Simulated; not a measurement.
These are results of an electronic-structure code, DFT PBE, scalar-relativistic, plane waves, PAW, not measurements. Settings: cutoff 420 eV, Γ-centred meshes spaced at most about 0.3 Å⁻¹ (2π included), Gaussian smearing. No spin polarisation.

Temperature and zero-point effects are left out.

Question: Order these relaxed structures of Be3CdSe4 by energy, lowest first, with the energy over the lowest of them.
A.

```
CELL_PARAMETERS angstrom
5.44484 0.00000 0.00000
0.00000 5.44484 0.00000
0.00000 0.00000 5.44484
ATOMIC_POSITIONS crystal
Be 0.50000 0.50000 0.00000
Be 0.50000 0.00000 0.50000
Be 0.00000 0.50000 0.50000
Cd 0.00000 0.00000 0.00000
Se 0.27260 0.27260 0.72740
Se 0.27260 0.72740 0.27260
Se 0.72740 0.72740 0.72740
Se 0.72740 0.27260 0.27260
```

B.

```
CELL_PARAMETERS angstrom
3.78536 0.00000 0.00000
0.00000 3.78536 0.00000
0.00000 0.00000 11.16591
ATOMIC_POSITIONS crystal
Be 0.50000 0.50000 0.27363
Be 0.50000 0.50000 0.72637
Be 0.00000 0.00000 0.50000
Cd 0.00000 0.00000 0.00000
Se 0.50000 0.00000 0.38714
Se 0.00000 0.50000 0.61286
Se 0.50000 0.00000 0.83627
Se 0.00000 0.50000 0.16373
```

C.

```
CELL_PARAMETERS angstrom
7.67040 0.00000 0.00000
0.00000 6.60535 0.00000
0.00000 0.00000 6.29060
ATOMIC_POSITIONS crystal
Be 0.00000 0.18279 0.49756
Be 0.24929 0.66147 0.49721
Be 0.75071 0.66147 0.49721
Be 0.50000 0.81721 0.99756
Be 0.74929 0.33853 0.99721
Be 0.25071 0.33853 0.99721
Cd 0.50000 0.16224 0.50308
Cd 0.00000 0.83776 0.00308
Se 0.00000 0.21233 0.85671
Se 0.27635 0.64885 0.85607
Se 0.72365 0.64885 0.85607
Se 0.00000 0.84489 0.42111
Se 0.50000 0.78767 0.35671
Se 0.77635 0.35115 0.35607
Se 0.22365 0.35115 0.35607
Se 0.50000 0.15511 0.92111
```

Answer: C (0 meV/atom), B (13 meV/atom), A (46 meV/atom). Forms: C Pmn2_1; B P-4m2; A P-43m. Counting Se atoms around Be and Cd (those within 1.25 times the shortest such distance or 1.15 times the sum of covalent radii): C has Be 4, Cd 4; B has Be 4, Cd 4; A has Be 4, Cd 4. All come from invented guesses.

Cells relaxed within their symmetry can be saddle points. Some types were kept out of the candidates beforehand, so the set may lack a known form.
